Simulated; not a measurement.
## A trial form of In2Ga3As3

All numbers below come from DFT PBE, scalar-relativistic, plane waves, PAW. Cutoff 420 eV, Gaussian smearing, Γ-centred meshes. Cell and atoms relax first on a coarse mesh, the cell is then made exact in the group found at 0.06 to 0.08 Å, and last on a converged mesh; the steps can't lower the symmetry of their start. No spin polarisation.

This trial cell of In2Ga3As3 was written down by chemical analogy (P3m1, No. 156). Its size is a guess.

```
CELL_PARAMETERS angstrom
4.05000 0.00000 0.00000
-2.02500 3.50740 0.00000
0.00000 0.00000 13.40000
ATOMIC_POSITIONS crystal
In 0.33333 0.66667 0.88100
In 0.00000 0.00000 0.75000
Ga 0.33333 0.66667 0.24700
Ga 0.00000 0.00000 0.00000
Ga 0.66667 0.33333 0.49400
As 0.33333 0.66667 0.06200
As 0.66667 0.33333 0.30900
As 0.00000 0.00000 0.55600
```

Formation energies are uncorrected and refer to the elements' standard structures at the same level.

Question: Where does the relaxation end?

Answer: The symmetry stays P3m1 (No. 156). The volume per atom grows by 9.2 %, from 23.8 to 26.0 Å³. The shortest distance goes from 2.43 Å (In–As) to 2.46 Å (Ga–As). The ratio c/a of the conventional cell changes by a factor of 1.14. Conventional cell: a = 3.996 Å, c = 15.033 Å. In on its first site is surrounded by 3 Ga at 3.21 Å, 1 As at 3.24 Å, 3 In at 3.27 Å and 6 In at 4.00 Å; around In on its second site lie 1 As at 2.76 Å and 3 In at 3.27 Å; Ga on its first site is surrounded by 4 As at 2.46–2.51 Å; Ga on its second site is surrounded by 3 As at 2.52 Å and 3 In at 3.21 Å; around As on its first site lie 4 Ga at 2.51–2.52 Å and 1 In at 3.24 Å; 3 more sites not described.

```cif
data_structure
_symmetry_space_group_name_H-M 'P3m1'
_symmetry_Int_Tables_number 156
_cell_length_a 3.9961
_cell_length_b 3.9961
_cell_length_c 15.0327
_cell_angle_alpha 90.000
_cell_angle_beta 90.000
_cell_angle_gamma 120.000
_cell_volume 207.90
loop_
_atom_site_label
_atom_site_type_symbol
_atom_site_symmetry_multiplicity
_atom_site_Wyckoff_symbol
_atom_site_fract_x
_atom_site_fract_y
_atom_site_fract_z
_atom_site_occupancy
In1 In 1 b 0.33333 0.66667 0.87527 1
In2 In 1 a 0.00000 0.00000 0.72102 1
Ga1 Ga 1 b 0.33333 0.66667 0.25746 1
Ga2 Ga 1 a 0.00000 0.00000 0.02332 1
Ga3 Ga 1 c 0.66667 0.33333 0.47991 1
As1 As 1 b 0.33333 0.66667 0.09060 1
As2 As 1 c 0.66667 0.33333 0.31393 1
As3 As 1 a 0.00000 0.00000 0.53750 1
```

Question: How does it come out in energy, and is it a metal?

Answer:

* Energy over the elements: −0.13 eV/atom
* Gap on the 12×12×2 mesh of the 8-atom cell: 0 eV (a metal)

The last run used Gaussian smearing of 0.10 eV. The reference form of As is held partly by dispersion forces, which this level lacks. A later test with randomly moved atoms led to a structure 63 meV/atom lower, so this end is a saddle point or a shallow minimum. Another cell of the same search, in R3m, lies 63 meV/atom lower, so this cell isn't the stable form at this level.

Time and hardware: 3 of the runs behind this (PBE cell relaxation; inputs of 8 atoms) needed 53 s to 9.8 min of wall time each, on one thread of Intel Xeon 6975P-C (Granite Rapids). Launch command: `dft run input.yaml --threads 1 --pin off --max-ram 2560MiB --backend cpu --events-out ev --progress --plain --runs-dir out`. The hosts were shared with other jobs. The program was a development build.
